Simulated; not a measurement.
# How an unstable ReP2 structure lowers its energy

All numbers below come from DFT PBE, scalar-relativistic, plane waves, PAW. All cells share a 420 eV cutoff and Γ-centred k meshes spaced at most 0.3 Å⁻¹ (0.19 for metals, 2π included).

The start was the cubic Laves (C15) type (Fd-3m, No. 227), relaxed within its symmetry. A cell of 6 atoms (1 times the primitive one) was then disturbed at random, relaxed without symmetry and relaxed once more on a fine mesh. For metals, differences of a few meV/atom aren't resolved. Spin–orbit coupling is left out.

Before:

Space group Fd-3m:1 (No. 227). a = 6.876 Å, b = 6.876 Å, c = 6.876 Å, α = 90.00°, β = 90.00°, γ = 90.00°
```csv
atom,site,symmetry,x,y,z
Re,8b,-43m,0.0000,0.0000,0.5000
P,16c,.-3m,0.1250,0.1250,0.1250
```

After:

Space group C2/c (No. 15). a = 6.969 Å, b = 6.413 Å, c = 5.193 Å, α = 90.00°, β = 129.39°, γ = 90.00°
```json
{"atom": "Re", "site": "4e", "symmetry": "2", "x": "0.0000", "y": "0.6523", "z": "0.7500"}
{"atom": "P", "site": "8f", "symmetry": "1", "x": "0.7210", "y": "0.3607", "z": "0.6331"}
```

Task: Is this a distortion of the same structure or a reconstruction, and what lowers the energy?

Result: A reconstruction, from Fd-3m (No. 227) to C2/c (No. 15). Each P has on average 3 Re contacts in place of 6, shorter on average (2.85 → 2.45 Å); each P has on average 1 P contacts in place of 6, shorter on average (2.43 → 2.19 Å).

Task: What does it gain?

Result: 1112 meV/atom, with the volume going from 13.55 to 14.95 Å³/atom. Against the elements the energy goes from 1.05 to -0.06 eV/atom.

Cost: 4 runs of about 21 core-minutes in all, on Arm Neoverse V1 (shared hosts).